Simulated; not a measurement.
What DFT gives for CrIrPt2

```xyz
4
Lattice="3.7653 0.0000 0.0000 -0.0223 5.4392 0.0000 0.0000 0.0000 12.3603" Properties=species:S:1:pos:R:3 pbc="T T T"
Ir    0.0035    3.2581    0.7456
Pt    1.8636    1.9877    2.1165
Pt    1.9391    4.8908    2.0784
Cr    3.6334    0.6278    0.7098
```

Single point with PBE, no spin polarisation. Cutoff 420 eV, PAW datasets, 5×4×1 Γ-centred k mesh, fermi-dirac filling (width 0.1 eV).

Task: Give the Bader charges.

Result: Bader charges in e: Cr +0.94, Ir -0.27, Pt -0.38 to -0.29. In the mean Cr gives up most and Pt takes most.

Task: Where is the largest force?

Result: The largest is on Pt3 (and as large on other atoms): 2.72 eV/Å, components (-0.55, -1.45, -2.23). It makes 86° with the line to a nearest neighbour, Cr4 at 2.46 Å.

Task: What happens at the Fermi level?

Result: It is a metal, with about 10 states/eV a cell as the mean within 0.25 eV of the Fermi level, mostly Cr d (50 %), Pt d (25 %) and Ir d (18 %).

Task: What do density and ELF say about some of the short contacts?

Result: Pt–Cr at 2.46 Å: least valence density 0.51 e/Å³ and ELF 0.31 there. Pt–Pt at 2.54 Å: least valence density 0.59 e/Å³ and ELF 0.33 there. Ir–Cr at 2.63 Å: least valence density 0.39 e/Å³ and ELF 0.32 there. These are pseudo-fields; inside the PAW spheres they differ from the all-electron ones.

Origin: a slab in vacuum, so it need not be a known compound. Caveats: the exchange-correlation potential is rough where the density is thin; no spin polarisation, so a magnetic state may lie lower; the k mesh is coarse if the cell is a metal; atoms or cell far from equilibrium; stress is the mean over slab and vacuum.

Timing: the run behind this (4 atoms in its input) took 25 s on 2 threads (processor not recorded). The program was a development build.
